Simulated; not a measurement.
Ge started on a N site in β-Si3N4, 168 atoms, charge 0 (first site at 0.665, 0.515, 0.417 in fractions of the cell)

All numbers come from an electronic-structure code (PAW, plane waves, no spin–orbit coupling) at the single k point (¼, ¼, ¼) without its symmetry partners. The atoms were relaxed with PBEsol in a fixed cell; other functionals are single points on those atoms unless said otherwise. The valence top and gap of the host come from its small cell on a dense mesh, with the band extrema sought between the mesh points, lined up by the mean potential, PBEsol gap 4.19 eV, HSE06 gap 5.76 eV.

Cell: a = 15.249 Å, b = 15.249 Å, c = 8.731 Å, α = 90.00°, β = 90.00°, γ = 120.00°.

Nearest atoms after relaxation, from the placed atom (for vacancies from the middle of the vacant sites): Si at 2.17 Å, Si at 2.17 Å, Si at 2.18 Å, N at 2.83 Å, N at 2.83 Å, N at 2.86 Å, N at 2.86 Å, Si at 3.05 Å.

Chemical potentials μ are those of reference phases of the elements at zero temperature by the same functional (the usual solids, diamond for C, grey Sn, and the molecules H2, N2, O2, F2, Cl2, Br2 and S8).

```
functional  E(defect) − E(host) − Σ nμ + q·E_VBM (eV)  monopole (eV)  alignment (eV)  formation energy at E_F = VBM (eV)  moment (μB)             wall time, shared host
    PBEsol                                       8.11           0.00            0.00                                8.11          1.0  29 s on NVIDIA GB200 (relaxation)
     HSE06                                       8.51           0.00            0.00                                8.51          1.0            2.3 min on NVIDIA GB200
```

HSE06 one-electron levels near the gap (the ten most localised at most), from the host's valence top:

```csv
level (eV),spin,filling,atoms sharing it,element of the atom with most weight
-0.20,down,1.00,73.2,spread
-0.20,up,1.00,74.1,spread
0.55,up,1.00,9.0,Ge
0.68,up,1.00,9.7,Ge
0.74,down,1.00,9.5,Ge
0.85,down,1.00,9.6,Ge
0.95,up,1.00,4.2,Ge
2.89,down,0.00,3.8,Ge
6.04,up,0.00,67.7,spread
6.06,down,0.00,74.5,spread
```

All elements are taken at their own reference at once; growth conditions shift these energies, within the limits that competing phases set.

One k point and a cell of this size can leave errors of several tenths of an eV in such numbers.
